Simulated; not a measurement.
# ScRe₂: from a trial structure to a relaxed crystal

Method: DFT PBE, scalar-relativistic, plane waves, PAW. Cutoff 420 eV, Γ-centred k mesh, Gaussian smearing, no spin polarisation in the final step.

ScRe₂ was placed on the fluorite structure type (Fm-3m, No. 225), with Sc in place of Ca, Re in place of F, at a guessed volume.

```yaml
crystal:
  lattice:
    - [0.00000, 2.94699, 2.94699]
    - [2.94699, 0.00000, 2.94699]
    - [2.94699, 2.94699, 0.00000]
  atoms:
    - { symbol: Sc, position: [0.00000, 0.00000, 0.00000] }
    - { symbol: Re, position: [0.25000, 0.25000, 0.25000] }
    - { symbol: Re, position: [0.75000, 0.75000, 0.75000] }
```

Cell and atoms relax at zero pressure; the relaxation can't lower the symmetry of the start. After a coarse first stage the cell is made exact in the group found at 0.06 Å.

Energies over the elements count from the elements' standard structures at the same level, with no empirical corrections.

**Question.** What does it relax into?

**Answer.** It keeps Fm-3m (No. 225). The result has the fluorite structure. Conventional cell: a = 6.099 Å. Around Sc lie 8 Re at 2.64 Å; Re has 4 Sc at 2.64 Å and 6 Re at 3.05 Å.

```
Sc Re
1.0
     0.00000    3.04964    3.04964
     3.04964    0.00000    3.04964
     3.04964    3.04964    0.00000
Sc Re
1 2
Direct
  0.00000 0.00000 0.00000
  0.25000 0.25000 0.25000
  0.75000 0.75000 0.75000
```

**Question.** What are its volume, energy, density and gap?

**Answer.** The volume per atom is 18.91 Å³ and the density is 12.22 g/cm³. The energy over the elements is 1.57 eV/atom and the gap on the 14×14×14 mesh is 0 eV (a metal).

The final run used a 14×14×14 mesh on its 3-atom cell and 0.10 eV smearing. The k mesh leaves about 4 meV/atom of noise in metals. Spin–orbit coupling is left out. Symmetry constrained the relaxation, so the result can be a saddle point. The steps took about 25 core-seconds in all.

Cost: 3 runs of about 0.41 core-minutes in all, on Arm Neoverse V1 (shared hosts).